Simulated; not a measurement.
The system is TiP.

```
CELL_PARAMETERS angstrom
0.00000 2.77530 2.77530
2.77530 0.00000 2.77530
2.77530 2.77530 0.00000
ATOMIC_POSITIONS crystal
Ti 0.50000 0.50000 0.50000
P 0.25000 0.25000 0.25000
```

The cell was built by a generator and needn't be a form met in nature.

```yaml
Program: an electronic-structure code
Task: relaxation of cell and atoms
Functional: PBEsol0
Potentials_or_basis: built-in PAW
Cutoff: "420 eV (not typed: the program's choice for these potentials)"
k_mesh: 4 × 4 × 4
Occupations: fermi-dirac, width 0.05 eV
Spin: no spin polarisation
```

At the start: volume 21.38 Å³/atom.

Task: How do energy, volume and symmetry change on relaxing?

Result: It ends after 4 steps and the volume is 20.53 Å³/atom (-3.9 %); space group F-43m (No. 216, to 0.05 Å).

The path:
```
step  energy change (eV)  largest force (eV/Å)  volume (Å³)
   1              0.0000                0.0000        42.75
   2             -0.0209                0.0000        41.16
   3             -0.0210                0.0000        41.06
   4             -0.0207                0.0000        41.06
```

Final structure:
```cif
data_structure
_symmetry_space_group_name_H-M 'P 1'
_symmetry_Int_Tables_number 1
_cell_length_a 3.8725
_cell_length_b 3.8725
_cell_length_c 3.8725
_cell_angle_alpha 60.000
_cell_angle_beta 60.000
_cell_angle_gamma 60.000
_cell_volume 41.06
loop_
_atom_site_label
_atom_site_type_symbol
_atom_site_fract_x
_atom_site_fract_y
_atom_site_fract_z
_atom_site_occupancy
Ti1 Ti 0.50000 0.50000 0.50000 1
P1 P 0.25000 0.25000 0.25000 1
```

Caveat: the k mesh is coarse (spacing up to 0.49 Å⁻¹), so the values aren't converged, least of all with exact exchange; the plane-wave basis is chosen anew once the cell has moved, so the energies of steps on either side of that aren't comparable; the PAW data sets come from PBE, with cores solved anew for the run's functional, which leaves a small shift of forces and pressure.

The PBEsol0 cell relaxation behind this (2 atoms in its input) took 29 s (wall time) on one NVIDIA H100 GPU, with 2 threads of AMD EPYC 7R13 (Zen 3). The host was shared, so the time is rough. The program was a development build.
